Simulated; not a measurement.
Crystal: TiSe.

```
Ti Se
1.0
     0.00000    3.10300    3.10300
     3.10300    0.00000    3.10300
     3.10300    3.10300    0.00000
Ti Se
1 1
Direct
  0.00000 0.00000 0.00000
  0.25000 0.25000 0.25000
```

The cell comes from a database or a generator and needn't be the stable form of this composition.

| Quantity | Value |
| --- | --- |
| Program | unnamed code |
| Task | single point |
| Functional | PBE |
| Potentials or basis | built-in PAW |
| Cutoff | 420 eV (not typed: the program's choice for these potentials) |
| k mesh | 8 × 8 × 8 |
| Occupations | fermi-dirac, width 0.05 eV |
| Spin | no spin polarisation |

On this cell: pressure -9.9 GPa; largest force zero by symmetry; band gap on the k mesh none (metal or under the smearing width).

The same run follows on a disturbed copy (atoms moved at random, drawn with an rms of 0.05 Å):

```xyz
2
Lattice="0.0000 3.1030 3.1030 3.1030 0.0000 3.1030 3.1030 3.1030 0.0000" Properties=species:S:1:pos:R:3 pbc="T T T"
Ti    0.0035    0.0118    0.0065
Se    1.5757    1.5776    1.5054
```

Question: What changes?

Answer: The energy (extrapolated to zero smearing) moves by +2.8 meV/atom; pressure -9.8 GPa; largest force 0.196 eV/Å; band gap on the k mesh none (metal or under the smearing width).

Forces on the atoms (eV/Å):
```
Ti   0.075  0.057 -0.172
Se  -0.075 -0.057  0.172
```

Stress tensor (GPa, compression positive):
```
-9.79  0.50 -0.16
 0.50 -9.79 -0.21
-0.16 -0.21 -9.85
```

Timing: of two timed runs behind this (PBE single point; inputs of 2 atoms), the shorter took 1.7 s of wall time and the longer 18 s, on one thread of Intel Xeon at 2.3 GHz. Launch command: `dft run input.yaml --threads 1 --pin off --max-ram 3584MiB --backend cpu --events-out ev --progress --plain --runs-dir out`. The hosts were shared with other jobs. The program was a development build.
